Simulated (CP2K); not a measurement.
AlCu:

```xyz
2
Lattice="3.1916 0.0000 0.0000 1.5958 2.7640 0.0000 1.5958 0.9213 2.6059" Properties=species:S:1:pos:R:3 pbc="T T T"
Al    4.7873    2.7640    1.9544
Cu    0.0000    0.0000    0.0000
```

The cell was built by a generator and needn't be a form met in nature.

Base run:

* Program: CP2K 2026.2
* Functional: PBE
* Potentials or basis: GTH_POTENTIALS Al GTH-PBE-q3, Cu GTH-PBE-q11; DZVP-MOLOPT-SR-GTH basis
* Density cutoff: 6123 eV
* k mesh: 10 × 10 × 10
* Occupations: fermi-dirac, width 0.05 eV
* Spin: no spin polarisation

Its results: band gap on the k mesh none (metal or under the smearing width); pressure 113.9 GPa.

Problem. The run is repeated on the same cell with these changes: potentials or basis from GTH_POTENTIALS Al GTH-PBE-q3, Cu GTH-PBE-q11; DZVP-MOLOPT-SR-GTH basis to GTH_POTENTIALS Al GTH-PBE-q3, Cu GTH-PBE-q11; TZVP-MOLOPT-SR-GTH basis; basis sets from Al DZVP-MOLOPT-SR-GTH-q3, Cu DZVP-MOLOPT-SR-GTH-q11 to Al TZVP-MOLOPT-SR-GTH-q3, Cu TZVP-MOLOPT-SR-GTH-q11. What comes out?

Solution. Band gap on the k mesh none (metal or under the smearing width); pressure 112.6 GPa.

Caveats: the pressure on the cell as given is tens of GPa; the basis of atomic orbitals isn't converged, which shifts pressures, moduli and gaps.

Run times: of two timed runs behind this (PBE single point; inputs of 2 atoms), the shorter took 80 s of wall time and the longer 1.9 min, on one thread of Arm Neoverse V1. Launch command: `OMP_NUM_THREADS=1 cp2k.psmp -i alcu_scf.inp -o alcu_scf.out`. The hosts were shared with other jobs.
